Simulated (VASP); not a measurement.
ZrBr3:

```
Zr Br
1.0
     0.00000    3.90871    3.90871
     3.90871    0.00000    3.90871
     3.90871    3.90871    0.00000
Zr Br
1 3
Cartesian
  3.9087 3.9087 3.9087
  0.0000 0.0000 0.0000
  1.9544 1.9544 1.9544
  5.8631 5.8631 5.8631
```

The cell was built by a generator and needn't be a form met in nature.

| Property | Result |
| --- | --- |
| Program | VASP 6.6.1 |
| Task | relaxation of cell and atoms |
| Functional | PBE |
| Potentials or basis | VASP PAW PBE potentials, release 64 (Zr_sv, Br) |
| Cutoff | 520 eV |
| k mesh | 4 × 4 × 4 |
| Occupations | gaussian, width 0.15 eV |
| Spin | no spin polarisation |

At the start: pressure -8.3 GPa; volume 29.86 Å³/atom.

**Question.** How do energy, volume and symmetry change on relaxing?

**Answer.** Over 3 steps the energy falls by 238.5 meV/atom and the volume is 22.84 Å³/atom (-23.5 %); space group Fm-3m (No. 225, to 0.05 Å).

The path:
```csv
step,energy change (eV),largest force (eV/Å),pressure (GPa),volume (Å³)
1,0.0000,0.0000,-8.29,119.43
2,-0.9314,0.0000,-2.05,94.68
3,-0.9540,0.0000,-0.09,91.35
```

Final structure:
```
Zr Br
1.0
     0.00000    3.57461    3.57461
     3.57461    0.00000    3.57461
     3.57461    3.57461    0.00000
Zr Br
1 3
Direct
  0.50000 0.50000 0.50000
  0.00000 0.00000 0.00000
  0.25000 0.25000 0.25000
  0.75000 0.75000 0.75000
```

Caveat: the volume moved by over 15 % at a fixed basis, so the end points are rough; an odd number of electrons without spin polarisation forces a metal; a magnetic or distorted state may lie lower.

Timing: the PBE cell relaxation behind this (4 atoms in its input) took 51 s of wall time on one MPI rank of Intel Xeon Platinum 8259CL (Skylake/Cascade Lake). Command: `mpirun -np 1 vasp_std > vasp.out`. The host was shared with other jobs.
